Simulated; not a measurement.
Method: DFT PBE, scalar-relativistic, plane waves, PAW. All cells share a 420 eV cutoff and Γ-centred k meshes spaced about 0.3 Å⁻¹ or finer (0.25 for metals, 2π included). No spin polarisation.

These are static total energies at zero pressure.

Two relaxed structures of TaH:

1.

```
CELL_PARAMETERS angstrom
1.75412 -2.41753 0.00000
1.75412 2.41753 0.00000
0.00000 0.00000 4.88009
ATOMIC_POSITIONS crystal
Ta 0.00000 0.50000 0.00000
Ta 0.50000 0.00000 0.50000
H 0.00000 0.00000 0.25000
H 0.00000 0.00000 0.75000
```

2.

```
CELL_PARAMETERS angstrom
4.92395 0.00000 0.00000
0.00000 3.40834 0.00000
0.00000 0.00000 4.92342
ATOMIC_POSITIONS crystal
Ta 0.74407 0.25000 0.49584
Ta 0.25593 0.75000 0.50416
Ta 0.75593 0.75000 0.99584
Ta 0.24407 0.25000 0.00416
H 0.61639 0.25000 0.87019
H 0.38361 0.75000 0.12981
H 0.88361 0.75000 0.37019
H 0.11639 0.25000 0.62981
```

Problem. Which form is favoured at zero pressure, and by what margin per atom?

Solution. Cell 1 is lower, by 28 meV/atom. Cell 1 has space group Cccm (No. 66), 10.3 Å³/atom and no gap on its mesh; cell 2 has space group Pnma (No. 62), 10.3 Å³/atom and no gap. Counting H atoms around Ta (those within 1.25 times the shortest such distance or 1.15 times the sum of covalent radii, 1.27 where that leaves under three), cell 1 and cell 2 both have Ta 4. Both come from trial cells of a structure search.

For metals, differences of a few meV/atom aren't resolved. These runs have no spin–orbit coupling, which can matter for Ta. With hydrogen, zero-point motion can shift such differences by 10 meV/atom or more. With atoms moved at random, cell 1 and cell 2 came back.

Wall time of the runs, where recorded: PBE cell relaxation (2 runs, 4 to 8 atoms), 46 to 78 s each on one thread; PBE phonon run, 19 min on 3 threads. They ran on AMD EPYC 7R43 (Zen 3). Launch command of the longest: `dft run input.yaml --threads 3 --pin off --max-ram 7680MiB --backend cpu --events-out ev --progress --plain --runs-dir out`. This isn't a like-for-like benchmark. The hosts were shared with other jobs. The program was a development build.
